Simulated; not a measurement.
Zr3SiO8 on the sites of tetragonal HfO2 (no longer in that coordination), 12 atoms and 88 valence electrons in a cell of about 132 Å³, was run 10 times, each time on 1 × NVIDIA H100 80GB HBM3 with 2 threads of AMD EPYC 7R13 Processor (Zen 3), on a shared host. The times are single readings and vary with the host's load.

```
                   run  k mesh  irreducible k  cutoff (eV)  plane waves  bands  SCF iterations  wall time  peak host memory (GiB)
       relaxation, PBE   8×4×6             60          420         2631     56             177       46 s                     1.3
    relaxation, r2SCAN   6×4×4             36          500         3377     56              78       43 s                     1.2
            bands, PBE   8×4×6             60          420         2599     51               8      5.7 s                     1.2
  single point, r2SCAN   8×4×6             60          500         3377     51               8      4.1 s                     1.4
   single point, HSE06   4×2×4             18          420         2599     51              18       36 s                     2.6
 single point, PBE+SOC   8×4×6             60          420         2599    102              11      8.6 s                     1.8
field response, r2SCAN   6×4×4             52          500         3377     56              17       41 s                     3.5
    relaxation, PBEsol   6×4×4             36          420         2533     56             100       38 s                     1.3
     Γ phonons, PBEsol   6×4×4             52          420         2533     56              17       39 s                     3.1
    single point, PBE0   4×2×4             18          420         2599     51              19       46 s                     2.6
```

The slowest run (relaxation, PBE) took about 11 times as long as the quickest (single point, r2SCAN).

Only the levels marked +SOC include spin-orbit coupling.
